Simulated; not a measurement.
# GaBi (zincblende type): from bands to localised orbitals, part 3 of 3

Where do the localised orbitals of GaBi (zincblende type) sit, how far are they spread, and how do the settings change that? The runs, in order: PBE, anion s p, 4×4×4; PBE, anion s p, 6×6×6; PBE, anion p, 4×4×4; PBE, all s p, disentangled, 4×4×4; PBE, cation s and anion p, disentangled, 4×4×4; r2SCAN, anion s p, 4×4×4; r2SCAN, cation s and anion p, disentangled, 4×4×4; r2SCAN, all s p, disentangled, 4×4×4 (level, trial orbitals, Wannier mesh).

Plane waves, PAW; no spin-orbit coupling unless a run is so named. The steps go on from the part before.

## Step 7: r2SCAN, anion s p, 4×4×4

Contents of input.yaml:

```yaml
crystal:
  lattice:
    - [0.0, 3.1789070327, 3.1789070327]
    - [3.1789070327, 0.0, 3.1789070327]
    - [3.1789070327, 3.1789070327, 0.0]
  atoms:
    - { symbol: Ga, position: [0.0, 0.0, 0.0] }
    - { symbol: Bi, position: [0.25, 0.25, 0.25] }
kpoints:
  mp_grid: { grid: [6, 6, 6] }
  band_path:
    path:
      - [[0.0, 0.0, 0.0], [-0.5, -0.5, -2.829064060589e-33], [-0.375, -0.375, 0.25]]
      - [[-0.375, -5.44534975805e-18, 0.375], [0.0, 0.0, 0.0], [-1.299198099118e-17, -1.299198099118e-17, 0.5], [-0.5, -0.25, 0.25], [-0.5, -0.5, -2.829064060589e-33]]
    npoints: 10
hamiltonian:
  xc: r2scan
scf:
  occupations: { method: fermi_dirac, width: 0.02 }
  n_extra_bands: 6
output:
  forces: false
  stress: false
  eigenvalues: true
  wannier:
    kmesh: [4, 4, 4]
    projections: [{ species: Bi, l: s, shell: 6 }, { species: Bi, l: p, shell: 6 }]
    minimise: true
    write_hr: true
    conv_tol: 1.0e-08
    max_iter: 3000
```

Run with:

```bash
> dft run input.yaml --threads 4 --pin off --max-ram 3686MiB --backend cpu --events-out ev --progress --plain --runs-dir out
```

What it wrote, cut to the lines that bear on the results:

```text
Warning: RAYON_NUM_THREADS=4 ignored (pool sized by the plan → 4); use --threads N
scf.n_extra_bands = 6 over 14 filled bands (N_el = 28.0): the run solves 20 bands
[...]
Pseudopotentials: kind: paw
Pseudopotential: Ga, paw, valence charge 13, recommended cutoff 500 eV (meta_gga), Ga.paw
Pseudopotential: Bi, paw, valence charge 15, recommended cutoff 500 eV (meta_gga), Bi.paw
Functional definition: r2SCAN
[...]
Crystal: 2 atoms, lattice volume = 64.249 Å³
[...]
Fermi energy:    7.315610 eV
[...]
--- Band table (eV; the first three rows and the last of 16) ---
  k-point 0: bands = ["-15.9018", "-15.9018", "-15.9018", "-15.8595", "-15.8595", "-8.1519", "-8.1519", "-8.1519", "-8.1096", "-8.1096", "-5.2573", "5.8874", "7.4803", "7.4803", "7.4803", "10.3573", "10.3573", "10.3573", "12.8998", "16.6880"]
[...]
Wannier search: line search 1 of at most 3000: gauge-dependent spread (as the search counts it) 4.3543401 Å², largest recent change 3.0e-1 Å² and fall left 3.0e-3 Å² against conv_tol 1.0e-8 Å², 0 stops escaped
```

Wall time 8.4 s (4 threads of Arm Neoverse N1, shared host); peak memory 0.57 GiB.

wannier.win names the bands that the functions span: 11, combinations of 12-15 (counted from 1; 14 are filled by count, though the bands overlap). Combinations are drawn from entangled bands, so such a model needn't follow any one band.

The head of wannier.spreads.toml:

```toml
omega_i_ang2 = 8.824075815403567
omega_d_ang2 = 0.005687702791635837
omega_od_ang2 = 0.76734776745011
omega_total_ang2 = 9.597111285645314
least_projectability = 0.7445560182914077
b_vectors_match_mmn = true
n_iter = 21
converged = true
rejected_fitted_steps = 0
```

The functions (centres in Å, on-site energies from the highest level of the last filled band):

| n | x | y | z | spread (Å²) | on-site (eV) | nearest atoms | distance (Å) |
| --- | --- | --- | --- | --- | --- | --- | --- |
| 1 | 0.978 | 2.200 | 2.200 | 2.399 | -5.357 | Bi2 | 1.06 |
| 2 | 2.200 | 2.200 | 0.978 | 2.399 | -5.357 | Bi2 | 1.06 |
| 3 | 0.978 | 0.978 | 0.978 | 2.399 | -5.357 | Bi2 | 1.06 |
| 4 | 2.200 | 0.978 | 2.200 | 2.399 | -5.357 | Bi2 | 1.06 |

Along the path each interpolated band stays within 0.06, 1.11, 0.31, 0.08 eV of the nearest computed level, from the lowest band up.

Misses of an eV or more mean that the model does not follow those bands.

## Step 8: r2SCAN, cation s and anion p, disentangled, 4×4×4

input.yaml: that of step 7 with these lines changed.

```diff
@@ -26,3 +26,3 @@
     kmesh: [4, 4, 4]
-    projections: [{ species: Bi, l: s, shell: 6 }, { species: Bi, l: p, shell: 6 }]
+    projections: [{ species: Ga, l: s, shell: 4 }, { species: Bi, l: p, shell: 6 }]
     minimise: true
@@ -31 +31,2 @@
     max_iter: 3000
+    disentanglement: { window: [-2.52, 19.48], frozen_window: [0.48, 8.28] }
```

Run with:

```bash
> dft run input.yaml --threads 4 --pin off --max-ram 3686MiB --backend cpu --events-out ev --progress --plain --runs-dir out
```

What it wrote, cut to the lines that bear on the results:

```text
Warning: RAYON_NUM_THREADS=4 ignored (pool sized by the plan → 4); use --threads N
scf.n_extra_bands = 6 over 14 filled bands (N_el = 28.0): the run solves 20 bands
[...]
[... 4 set-up lines as earlier in the session ...]
[...]
Crystal: 2 atoms, lattice volume = 64.249 Å³
Basis set: ecut = 500 eV, 1639 PW (Γ), exchange–correlation on 144×144×144 points (64 copies of the dense FFT grid, shifted against one another)
[...]
  k-point 0: bands = ["-15.9018", "-15.9018", "-15.9018", "-15.8595", "-15.8595", "-8.1519", "-8.1519", "-8.1519", "-8.1096", "-8.1096", "-5.2573", "5.8874", "7.4803", "7.4803", "7.4803", "10.3573", "10.3573", "10.3573", "12.8998", "16.6880"]
[...]
Wannier search: line search 1 of at most 3000: gauge-dependent spread (as the search counts it) 1.7352884 Å², largest recent change 9.6e-2 Å² and fall left 5.9e-4 Å² against conv_tol 1.0e-8 Å², 0 stops escaped
WARN: <dir> by an estimate from the overlaps, the levels of the selected subspace lie 0.042 eV from the frozen bands on average, midway between mesh points. Up to 0.02 eV counts as a good interpolation. More projections, another frozen window or a finer output.wannier.kmesh can bring them closer
```

Wall time 11 s (4 threads of Arm Neoverse N1, shared host); peak memory 0.56 GiB.

The windows are typed on the program's own energy scale, on which the last band filled by count tops at 7.48 eV (the bands overlap, so it is not filled everywhere).

The head of wannier.spreads.toml:

```toml
omega_i_ang2 = 12.534435206337882
omega_d_ang2 = 0.15854637710146663
omega_od_ang2 = 1.279350670683586
omega_total_ang2 = 13.972332254122934
least_projectability = 0.3856479624427339
b_vectors_match_mmn = true
n_iter = 28
converged = true
rejected_fitted_steps = 0
dis_converged = true
dis_n_iter = 39
dis_n_moved = 0
dis_level_miss = 0.04243425472789461
```

The functions (centres in Å, on-site energies from the highest level of the last filled band):

| n | x | y | z | spread (Å²) | on-site (eV) | nearest atoms | distance (Å) |
| --- | --- | --- | --- | --- | --- | --- | --- |
| 1 | 0.000 | 0.000 | 0.000 | 3.084 | -2.158 | Ga1 | 0.00 |
| 2 | 1.764 | 1.683 | 1.496 | 3.629 | -2.027 | Bi2 | 0.22 |
| 3 | 1.496 | 1.415 | 1.496 | 3.629 | -2.027 | Bi2 | 0.22 |
| 4 | 1.496 | 1.683 | 1.764 | 3.629 | -2.027 | Bi2 | 0.22 |

Along the path each interpolated band stays within 0.09, 0.12, 0.05, 1.50 eV of the nearest computed level, from the lowest band up; bands outside the frozen window needn't match, and between the mesh's points a coarse mesh lets the others stray too.

Misses of an eV or more mean that the model does not follow those bands.

## Step 9: r2SCAN, all s p, disentangled, 4×4×4

input.yaml: that of step 8 with these lines changed.

```diff
@@ -19,3 +19,3 @@
   occupations: { method: fermi_dirac, width: 0.02 }
-  n_extra_bands: 6
+  n_extra_bands: 8
 output:
@@ -26,3 +26,7 @@
     kmesh: [4, 4, 4]
-    projections: [{ species: Ga, l: s, shell: 4 }, { species: Bi, l: p, shell: 6 }]
+    projections:
+      - { species: Bi, l: s, shell: 6 }
+      - { species: Bi, l: p, shell: 6 }
+      - { species: Ga, l: s, shell: 4 }
+      - { species: Ga, l: p, shell: 4 }
     minimise: true
@@ -31,2 +35,2 @@
     max_iter: 3000
-    disentanglement: { window: [-2.52, 19.48], frozen_window: [0.48, 8.28] }
+    disentanglement: { window: [-18.52, 23.48], frozen_window: [-0.52, 8.98] }
```

Run with:

```bash
> dft run input.yaml --threads 4 --pin off --max-ram 3686MiB --backend cpu --events-out ev --progress --plain --runs-dir out
```

What it wrote:

```text
Warning: RAYON_NUM_THREADS=4 ignored (pool sized by the plan → 4); use --threads N
scf.n_extra_bands = 8 over 14 filled bands (N_el = 28.0): the run solves 22 bands
[... 5 set-up lines as earlier in the session ...]
  parameter k0 = 0.174
  parameter k1 = 0.065
  parameter a1 = 4.9479
  exchange = r2scan_x(k0 = k0, k1 = k1, a1 = a1)
  correlation = r2scan_c
Crystal: 2 atoms, lattice volume = 64.249 Å³
Basis set: ecut = 500 eV, 1639 PW (Γ), exchange–correlation on 144×144×144 points (64 copies of the dense FFT grid, shifted against one another)
Bands: 22, of which v1, the nominal top of the filled ones, is band 14 counted from 1 (13 counted from 0)
[... 2 set-up lines as earlier in the session ...]
k-points: 16 of 216 (time reversal used)
[... 3 set-up lines as earlier in the session ...]
PAW frozen core: Ga, regenerated for the run's functional (the file was generated under x = pbe(κ = 0.804, μ = 0.2195149727645171), c = pbe(β = 0.06672455060314922))
PAW frozen core: Bi, regenerated for the run's functional (the file was generated under x = pbe(κ = 0.804, μ = 0.2195149727645171), c = pbe(β = 0.06672455060314922))
PAW one-centre angular grid: Ga, 590 points (default); XC on 160 Gauss nodes
PAW one-centre angular grid: Bi, 590 points (default); XC on 160 Gauss nodes
[... 2 set-up lines as earlier in the session ...]
Functional: x = r2scan, c = r2scan; τ floored in thin density (d = 2e-4 eV/Å³)
SCF iter   1: F=—  HF=-16201.328689 eV  |F-HF|=—  |Δ(HF+E_count)|=         —  Δρ=6.42e-3  dr2=9.61e-3  dr2_τ=2.26e-3  ethr=1.77e-3  ⟨swp⟩=5.8  Hψ=1776  notcnv=0  defer=1
preconditioner: auto → Kerker (q_TF=auto, 2.376 Å⁻¹)  [metal: Δε(μ)=0.190 eV  Ē_g=22.350 eV  σ=0.020 eV  W_gap=0.50  n_scr=14 (ndim 8)  ℏωp=24.5 eV  f_vac=0.110  D(μ)=0.46/eV (n_scr^D=0)]
SCF iter   2: F=—  HF=-16201.339007 eV  |F-HF|=—  |Δ(HF+E_count)|=   1.03e-2  Δρ=2.27e-3  dr2=1.51e-3  dr2_τ=5.72e-5  ethr=3.43e-5  ⟨swp⟩=2.7  Hψ=725  notcnv=0  defer=50
preconditioner: auto → none  [insulator: Δε(μ)=0.233 eV  Ē_g=22.242 eV  σ=0.020 eV  W_gap=0.50  n_scr=14 (ndim 8)  ℏωp=24.5 eV  f_vac=0.108  D(μ)=0.46/eV (n_scr^D=0)  ε∞_Penn≈2.2]
SCF iter   3: F=—  HF=-16201.339290 eV  |F-HF|=—  |Δ(HF+E_count)|=   2.83e-4  Δρ=1.35e-3  dr2=4.45e-4  dr2_τ=9.76e-6  ethr=5.38e-6  ⟨swp⟩=2.0  Hψ=524  notcnv=0  defer=50
SCF iter   4: F=—  HF=-16201.339404 eV  |F-HF|=—  |Δ(HF+E_count)|=   1.14e-4  Δρ=1.49e-4  dr2=1.84e-5  dr2_τ=3.92e-7  ethr=1.59e-6  ⟨swp⟩=3.0  Hψ=591  notcnv=0  defer=50
SCF iter   5: F=—  HF=-16201.339361 eV  |F-HF|=—  |Δ(HF+E_count)|=   4.34e-5  Δρ=3.64e-5  dr2=3.00e-7  dr2_τ=1.58e-8  ethr=6.56e-8  ⟨swp⟩=2.0  Hψ=525  notcnv=0  defer=50
SCF iter   6: F=-16201.339361 eV  HF=-16201.339361 eV  |F-HF|=2.38e-8  |Δ(HF+E_count)|=   6.04e-7  Δρ=9.18e-6  dr2=4.78e-8  dr2_τ=1.28e-9  ethr=3.57e-10  ⟨swp⟩=8.5  Hψ=1683  notcnv=0
SCF 1 converged in 6 iterations: F = -16201.339361 eV  dr2 = 4.78e-8
NSCF: frozen V_eff on 62 k-points
NSCF: frozen V_eff on 10 k-points
the Wannier pass solved 10 of the 64 points of its mesh, and has the states at the others by symmetry: states obtained by the crystal's operations at points that were solved too leave a residual of 4.03e-13 eV (read by the count's bands and the next), within 6.67e-6 eV
NSCF: frozen V_eff on 10 k-points
the Wannier pass solved 10 of the 64 points of its mesh, and has the states at the others by symmetry: states obtained by the crystal's operations at points that were solved too leave a residual of 4.34e-13 eV (read by the count's bands and the next), within 6.67e-6 eV
NSCF: frozen V_eff on 10 k-points
the Wannier pass solved 10 of the 64 points of its mesh, and has the states at the others by symmetry: states obtained by the crystal's operations at points that were solved too leave a residual of 6.00e-13 eV (read by the count's bands and the next), within 6.67e-6 eV
SCF converged after 6 iterations
Free energy (F): -16201.339361 eV
Harris-Foulkes:  -16201.339361 eV  (|F-HF|=2.38e-8)
Internal energy: -16201.338845 eV  (E = F + TS)
E sigma→0 (E₀):  -16201.339103 eV
Entropy (-TS):   -0.000516 eV (-0.258 meV/atom)
Fermi energy:    7.315609 eV
--- Per-component energies (eV) ---
  E_band       = -223.790505
  E_kinetic    = 416.325212
  E_local      = -3913.462619  (includes V_loc(G=0)·N_el)
  E_nonlocal   = 985.585957
  E_hartree    = 1603.503278
  E_xc         = -201.535653
  E_vxc        = -213.892946  (∫ρ·V_xc dr)
  E_paw        = -12692.127633  (= ΣΔE_a)
  E_vpaw       = -719.373452  (= ΣTr[D̂ρ^β])
  E_aug_tail   = -0.000304  (compensation charges beyond the density's cutoff)
  E_vtau       = 14.023228  (kinetic-family band-sum trace: ∫τ·v_τ [+ j·A + Jᵃ·Aᵃ] dr)
  E_ewald      = -2399.849560
  E_core_change = 0.222477  (= ΣΔE_core)
  E_smearing   = -0.000516  (= −TS)
  E_closure    = -0.000000  (closes the sum)
  Σ components = -16201.339361   (vs F -16201.339361, Δ=0.00e0)
--- Band table (eV; the first three rows and the last of 16) ---
  k-point 0: bands = ["-15.9018", "-15.9018", "-15.9018", "-15.8595", "-15.8595", "-8.1519", "-8.1519", "-8.1519", "-8.1096", "-8.1096", "-5.2573", "5.8874", "7.4803", "7.4803", "7.4803", "10.3573", "10.3573", "10.3573", "12.8998", "16.6880", "16.6880", "16.9532"]
  k-point 1: bands = ["-15.9016", "-15.8998", "-15.8998", "-15.8589", "-15.8589", "-8.1631", "-8.1492", "-8.1492", "-8.1102", "-8.1102", "-5.0155", "4.0586", "7.0785", "7.0785", "7.8808", "10.8889", "10.8889", "11.2264", "14.2204", "15.4954", "15.4954", "16.2581"]
  k-point 2: bands = ["-15.9013", "-15.8963", "-15.8963", "-15.8574", "-15.8574", "-8.1841", "-8.1440", "-8.1440", "-8.1112", "-8.1112", "-4.4164", "1.8957", "6.5235", "6.5235", "7.5051", "11.4006", "11.4006", "13.6664", "14.2840", "15.9014", "15.9014", "18.2653"]
  k-point 15: bands = ["-15.9054", "-15.8915", "-15.8854", "-15.8620", "-15.8524", "-8.2105", "-8.1331", "-8.1315", "-8.1158", "-8.1126", "-3.4822", "0.6623", "4.3590", "4.5520", "10.1314", "10.1632", "13.4094", "13.6120", "17.3968", "17.6432", "18.6434", "19.0845"]
Wannier search: line search 1 of at most 3000: gauge-dependent spread (as the search counts it) 6.4956149 Å², largest recent change 1.5e0 Å² and fall left 6.1e-3 Å² against conv_tol 1.0e-8 Å², 0 stops escaped
WARN: <dir> by an estimate from the overlaps, the levels of the selected subspace lie 0.035 eV from the frozen bands on average, midway between mesh points. Up to 0.02 eV counts as a good interpolation. More projections, another frozen window or a finer output.wannier.kmesh can bring them closer
```

Wall time 13 s (4 threads of Arm Neoverse N1, shared host); peak memory 0.57 GiB.

The windows are typed on the program's own energy scale, on which the last band filled by count tops at 7.48 eV (the bands overlap, so it is not filled everywhere).

The head of wannier.spreads.toml:

```toml
omega_i_ang2 = 12.968637225093019
omega_d_ang2 = 0.041539234627115826
omega_od_ang2 = 2.01639200800304
omega_total_ang2 = 15.026568467723175
least_projectability = 0.7630983076315868
b_vectors_match_mmn = true
n_iter = 29
converged = true
rejected_fitted_steps = 2
dis_converged = true
dis_n_iter = 115
dis_n_moved = 0
dis_level_miss = 0.03481308729622423
```

The functions (centres in Å, on-site energies from the highest level of the last filled band):

| n | x | y | z | spread (Å²) | on-site (eV) | nearest atoms | distance (Å) |
| --- | --- | --- | --- | --- | --- | --- | --- |
| 1 | 1.123 | 1.123 | 2.056 | 1.848 | -1.588 | Bi2 | 0.81 |
| 2 | 1.123 | 2.056 | 1.123 | 1.848 | -1.588 | Bi2 | 0.81 |
| 3 | 2.056 | 2.056 | 2.056 | 1.848 | -1.588 | Bi2 | 0.81 |
| 4 | 2.056 | 1.123 | 1.123 | 1.848 | -1.588 | Bi2 | 0.81 |
| 5 | 0.461 | -0.461 | 0.461 | 1.909 | 0.680 | Ga1 | 0.80 |
| 6 | -0.461 | -0.461 | -0.461 | 1.909 | 0.680 | Ga1 | 0.80 |
| 7 | -0.461 | 0.461 | 0.461 | 1.909 | 0.680 | Ga1 | 0.80 |
| 8 | 0.461 | 0.461 | -0.461 | 1.909 | 0.680 | Ga1 | 0.80 |

Along the path each interpolated band stays within 0.97, 0.04, 0.23, 0.17, 0.30, 0.71, 1.42, 1.53 eV of the nearest computed level, from the lowest band up; bands outside the frozen window needn't match, and between the mesh's points a coarse mesh lets the others stray too.

Misses of an eV or more mean that the model does not follow those bands.

## Step 10: Comparison

| run | functions | total spread (Å²) | invariant part (Å²) | mean spread (Å²) | largest miss of a band (eV) | time |
| --- | --- | --- | --- | --- | --- | --- |
| PBE, anion s p, 4×4×4 | 4 | 9.779 | 8.981 | 2.445 | 1.14 | 4.4 s |
| PBE, anion s p, 6×6×6 | 4 | 11.338 | 10.604 | 2.835 | 1.21 | 5.6 s |
| PBE, anion p, 4×4×4 | 3 | 11.117 | 10.489 | 3.706 | 1.33 | 4.2 s |
| PBE, all s p, disentangled, 4×4×4 | 8 | 14.423 | 12.465 | 1.803 | 1.82 | 7.4 s |
| PBE, cation s and anion p, disentangled, 4×4×4 | 4 | 14.767 | 12.975 | 3.692 | 1.23 | 5.8 s |
| r2SCAN, anion s p, 4×4×4 | 4 | 9.597 | 8.824 | 2.399 | 1.11 | 8.4 s |
| r2SCAN, cation s and anion p, disentangled, 4×4×4 | 4 | 13.972 | 12.534 | 3.493 | 1.50 | 11 s |
| r2SCAN, all s p, disentangled, 4×4×4 | 8 | 15.027 | 12.969 | 1.878 | 1.53 | 13 s |

## Step 11: Outcome

What follows sums up all 3 parts.

```
                                                       quantity                         value
                            total spread, PBE, anion s p, 4×4×4      9.78 Å² over 4 functions
                            total spread, PBE, anion s p, 6×6×6     11.34 Å² over 4 functions
                              total spread, PBE, anion p, 4×4×4     11.12 Å² over 3 functions
                total spread, PBE, all s p, disentangled, 4×4×4     14.42 Å² over 8 functions
   total spread, PBE, cation s and anion p, disentangled, 4×4×4     14.77 Å² over 4 functions
                         total spread, r2SCAN, anion s p, 4×4×4      9.60 Å² over 4 functions
total spread, r2SCAN, cation s and anion p, disentangled, 4×4×4     13.97 Å² over 4 functions
             total spread, r2SCAN, all s p, disentangled, 4×4×4     15.03 Å² over 8 functions
                                       centres of the first set  1.05 Å from the nearest atom
```

What this shows: With PBE, anion s p, 4×4×4 the 4 functions move off the atoms, with a mean spread of 2.44 Å²; 92 % of the total is gauge invariant. The total spread goes from 9.78 Å² on 4×4×4 to 11.34 Å² on 6×6×6: finite differences in k understate it on coarse meshes, while the largest miss of a band goes from 1.14 to 1.21 eV. On one set and mesh the functional gives 9.78 (PBE), 9.60 (r2SCAN) Å². The disentangled models miss some band by up to 1.8 eV, which may lie outside their frozen windows.
